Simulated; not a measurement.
**TiCuS2: one geometry, two states**

An SCF can end in more than one state. Here TiCuS2, a structure type of another compound, with these elements put in, is run from each state found earlier: which lies lowest, and what else changes?

Computed, not measured: unnamed code, DFT, r2SCAN, with U_eff = 1.51 eV on Cu d, U_eff = 6.02 eV on Ti d, plane waves, PAW.

## 1. The system as given

The structure is trigonal, space group R3m (No. 160). Conventional cell: a = 3.486 Å, b = 3.486 Å, c = 18.707 Å, α = 90.00°, β = 90.00°, γ = 120.00°. Around S (site symmetry 3m) lie 1 Cu at 2.18 Å and 3 Ti at 2.38 Å. S (site symmetry 3m) is surrounded by 3 Cu at 2.43 Å and 3 Ti at 2.46 Å. Cu (site symmetry 3m) is surrounded by 4 S at 2.18 to 2.43 Å. Around Ti (site symmetry 3m) lie 6 S at 2.38 to 2.46 Å.

Symmetry-reduced, conventional setting; the input below types the cell that was run:

```cif
data_structure
_symmetry_space_group_name_H-M 'R3m:H'
_symmetry_Int_Tables_number 160
_cell_length_a 3.4859
_cell_length_b 3.4859
_cell_length_c 18.7072
_cell_angle_alpha 90.000
_cell_angle_beta 90.000
_cell_angle_gamma 120.000
_cell_volume 196.87
loop_
_atom_site_label
_atom_site_type_symbol
_atom_site_symmetry_multiplicity
_atom_site_Wyckoff_symbol
_atom_site_fract_x
_atom_site_fract_y
_atom_site_fract_z
_atom_site_occupancy
S1 S 3 a 0.00000 0.00000 0.26500 1
S2 S 3 a 0.66667 0.33333 0.07543 1
Cu1 Cu 3 a 0.00000 0.00000 0.14830 1
Ti1 Ti 3 a 0.00000 0.00000 0.00000 1
```

The states: A, Ti4 down (collinear spin); B, no atom with a moment over 0.3 μB (no spin polarisation). Each run reads its own saved solution as saved_state.

## 2. Run from state A

Contents of input.yaml:

```yaml
crystal:
  lattice:
    - [1.74297218, 3.01891571, 0.0]
    - [-1.74297218, 3.01891571, 0.0]
    - [0.0, -2.01260717, 6.23572504]
  atoms:
    - { symbol: S, position: [0.735, 0.735, 0.205], spin: 0.0 }
    - { symbol: S, position: [0.2579, 0.2579, 0.7737], spin: 0.0 }
    - { symbol: Cu, position: [0.8517, 0.8517, 0.5551], spin: 1.0 }
    - { symbol: Ti, position: [0.0, 0.0, 0.0], spin: -1.0 }
  symmetry: { detect: false, time_reversal: true }
kpoints:
  mp_grid: { grid: [6, 6, 6], shift: [0, 0, 0] }
  band_path:
    path:
      - [0.0, 0.0, 0.0]
      - [0.0, 0.0, -0.5]
      - [0.31597157, -0.31597157, -0.5]
      - [0.36805693, -0.31597158, -0.18402842]
      - [5.0e-08, -0.49999999, -3.0e-07]
      - [0.0, 0.0, 0.0]
      - [0.34201425, -0.34201425, 0.0]
      - [0.34201425, -0.31597158, -0.34201421]
      - [0.49999999, -5.0e-08, -0.4999997]
      - [0.0, 0.0, 0.0]
    npoints: 6
magnetization:
  spin_polarized: true
scf:
  occupations: { method: fermi_dirac, width: 0.0284 }
  lower_state_search: "off"
  max_iter: 200
hamiltonian:
  pseudopotentials: { kind: paw }
  xc: r2scan
  hubbard:
    projectors: all-electron-ortho-atomic
    sites:
      - { species: Cu, l: d, u_eff: 1.51 }
      - { species: Ti, l: d, u_eff: 6.02 }
basis:
  ecutwfc: 500
  fft_grid_basis: typed
output:
  forces: true
  stress: true
  eigenvalues: true
  bader: true
  populations: true
  elf: true
  write_potential: true
  volumetric_format: npy
  dos:
    e_range: [-12, 8]
    de: 0.05
    projected: { site_lists: { Cu: [Cu], S: [S], Ti: [Ti] } }
checkpoint:
  read: saved_state
```

## 4. State B: the run

Contents of input.yaml:

```yaml
crystal:
  lattice:
    - [1.74297218, 3.01891571, 0.0]
    - [-1.74297218, 3.01891571, 0.0]
    - [0.0, -2.01260717, 6.23572504]
  atoms:
    - { symbol: S, position: [0.735, 0.735, 0.205] }
    - { symbol: S, position: [0.2579, 0.2579, 0.7737] }
    - { symbol: Cu, position: [0.8517, 0.8517, 0.5551] }
    - { symbol: Ti, position: [0.0, 0.0, 0.0] }
kpoints:
  mp_grid: { grid: [6, 6, 6], shift: [0, 0, 0] }
magnetization:
  spin_polarized: false
scf:
  occupations: { method: fermi_dirac, width: 0.0284 }
  lower_state_search: "off"
  max_iter: 200
hamiltonian:
  pseudopotentials: { kind: paw }
  xc: r2scan
  hubbard:
    projectors: all-electron-ortho-atomic
    sites:
      - { species: Cu, l: d, u_eff: 1.51 }
      - { species: Ti, l: d, u_eff: 6.02 }
basis:
  ecutwfc: 500
  fft_grid_basis: typed
output:
  forces: true
  stress: true
  eigenvalues: true
  bader: true
  populations: true
  elf: true
  write_potential: true
  volumetric_format: npy
  dos:
    e_range: [-12, 8]
    de: 0.05
    projected: { site_lists: { Cu: [Cu], S: [S], Ti: [Ti] } }
checkpoint:
  read: saved_state
```

(Steps that only read results are left out.)

Q: Predict the outcome of this session. Wanted: for each run, free energy; largest site moment; size of the net moment; gap; pressure; largest force.

The runs gave:

| state | free energy (meV/atom) | largest site moment (μB) | size of the net moment (μB/cell) | gap (eV) | pressure (GPa) | largest force (eV/Å) | SCF cycles |
| --- | --- | --- | --- | --- | --- | --- | --- |
| A | 0.0 | 0.85 | 1.00 | 1.10 | 15.1 | 2.08 | 12 |
| B | 399.5 | – | – | metal | 8.6 | 1.42 | 9 |

**Reading.** State A wins by 399.5 meV per atom over B. They differ in kind: A is gapped, B is a metal. The atoms are far from rest (forces to 2.1 eV/Å), so order and character hold for this geometry alone. At the same volume their pressures differ by 6.5 GPa, the state with the larger moments having the higher pressure, so it wants the larger volume. Not all runs allow spin: where it is off, the gap in energy is mostly the cost of forbidding moments, not two ends of one search.

Caveats: an odd count of electrons without spin polarisation forces a partly filled band; the k mesh is coarse for a cell without a gap.

Of two timed runs behind this (inputs of 4 atoms), the shorter needed 64 s of wall time and the longer 3.7 min, on one thread (processor not recorded). The program was a development build.
